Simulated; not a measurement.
A relaxed cell of Hf2SnO6 is given with its symmetry left out. The cell was found from a structure generator's guess, not taken from experiment.

Theory: DFT PBE, scalar-relativistic, plane waves, PAW. Cutoff 420 eV, Γ-centred mesh, Gaussian smearing, no spin polarisation.

```xyz
9
Lattice="-1.8086 1.8086 7.6710 1.8086 -1.8086 7.6710 1.8086 1.8086 -7.6710" Properties=species:S:1:pos:R:3 pbc="T T T"
Hf    0.0000    0.0000   12.7756
Hf    0.0000    0.0000    2.5663
Sn    0.0000    0.0000    7.6710
O     0.0000    1.8086    3.8355
O     1.8086    0.0000    1.2902
O     1.8086    0.0000    6.3808
O     0.0000    1.8086    1.2902
O     0.0000    1.8086    6.3808
O     1.8086    0.0000    3.8355
```

Energies over the elements count from the elements' standard structures at the same level (O₂ as a molecule), with no fitted energy shifts. The references include grey tin.

Question: What space group does it have?

Answer: I4/mmm (No. 139), with Hf and Sn ordered on fluorite sites. Conventional cell: a = 3.617 Å, c = 15.342 Å. Hf has 8 O at 2.21 Å; Sn has 8 O at 2.22 Å; around O on a site of symmetry -4m2 lie 4 Hf at 2.21 Å and 6 O at 2.55–2.56 Å; O on a site of symmetry 2mm has 2 Hf at 2.21 Å, 2 Sn at 2.22 Å and 6 O at 2.55–2.58 Å.

Question: How far does it lie from the elements in energy?

Answer: −2.683 eV/atom. Whether it is stable depends on the other phases of the system, which aren't compared here.

Question: Is it a metal?

Answer: No, the gap on the 10×10×10 mesh is 1.40 eV.

The last run used a 10×10×10 mesh for its 9-atom cell and Gaussian smearing of 0.02 eV. Spin–orbit coupling, which can matter for Hf, is left out. Kohn–Sham gaps at this level usually fall short of measured ones. Symmetry constrained the relaxation, so the result can be a saddle point.

Wall time of the runs with 9 atoms in the input, where recorded: PBE single point, 15 s; PBE cell relaxation (2 runs), 1.9 to 2.1 min each. They ran on one thread of Arm Neoverse V2. Launch command: `dft run input.yaml --threads 1 --pin off --max-ram 2560MiB --backend cpu --events-out ev --progress --plain --runs-dir out`. Each time covers all that its run computed. The hosts were shared, and the program was a development build.
